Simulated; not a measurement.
Method: DFT PBE, scalar-relativistic, plane waves, PAW. All cells share a 420 eV cutoff and Γ-centred k meshes spaced at most about 0.3 Å⁻¹ (about 0.25 or finer for metals, 2π included). No spin polarisation in the final relaxations.

Temperature and zero-point effects are left out.

Two forms of K4YSn were relaxed alike.

A.

```xyz
6
Lattice="6.8788 0.0000 0.0000 -3.4394 5.9572 0.0000 0.0000 0.0000 6.5227" Properties=species:S:1:pos:R:3 pbc="T T T"
K     3.4394    1.9857    0.0000
K    -1.6331    3.0286    3.2614
K     1.6331    3.0286    3.2614
K     0.0000    5.8573    3.2614
Y     0.0000    0.0000    0.0000
Sn    0.0000    3.9715    0.0000
```

B.

```xyz
6
Lattice="3.9316 0.0000 0.0000 -1.9658 3.4049 0.0000 0.0000 0.0000 21.3021" Properties=species:S:1:pos:R:3 pbc="T T T"
K     1.9658    1.1350   18.4880
K     1.9658    1.1350    7.1413
K     0.0000    2.2699   14.1608
K     0.0000    2.2699    2.8141
Y     0.0000    0.0000   10.6511
Sn    0.0000    0.0000    0.0000
```

Task: Which would you expect to be lower, and how large is the difference?

Result: B is lower, by 123 meV/atom. A has space group P-6m2 (No. 187), 44.5 Å³/atom and no gap on its mesh; B has space group P-3m1 (No. 164), 47.5 Å³/atom and no gap. Counting all near atoms (those within 1.25 times the shortest distance at each site; a plus sign parts nearer from farther groups; a slash parts the counts of unlike sites), A has K 2+6/12, Y 6+12, Sn 12 and B has K 9/9+3, Y 12, Sn 12. The lower one is the more open, so pressure narrows the difference. Even the lower one lies +0.26 eV/atom against the reference forms of the elements (uncorrected), so neither is stable at this level. In A, K on a site of symmetry -6m2 has 6 K at 3.87 Å, 3 Sn at 3.97 Å and 3 Y at 3.97 Å; around Y lie 3 K at 3.97 Å and 3 Sn at 3.97 Å; around Sn lie 9 K at 3.77–3.97 Å and 3 Y at 3.97 Å; 1 more site not described. In B, around K on its first site lie 3 Sn at 3.62 Å, 6 K at 3.93 Å and 3 K at 4.89 Å; Y has 6 Y at 3.93 Å and 6 K at 4.18 Å; Sn is surrounded by 6 K at 3.62 Å and 6 Sn at 3.93 Å; 1 more site not described. Both come from invented guesses. A third cell relaxed alike, in P6/mmm, lies 93 meV/atom below the lower of the two.

A magnetic state wasn't ruled out in cells without spin, among them P-6m2, P-3m1. Cells relaxed within their symmetry can be saddle points.

Timing: 3 of the runs behind this (PBE cell relaxation; inputs of 6 atoms) took 57 s to 2.4 min of wall time each, on one thread of Arm Neoverse V2. Launch command: `dft run input.yaml --threads 1 --pin off --max-ram 2560MiB --backend cpu --events-out ev --progress --plain --runs-dir out`. The hosts were shared, and the program was a development build.
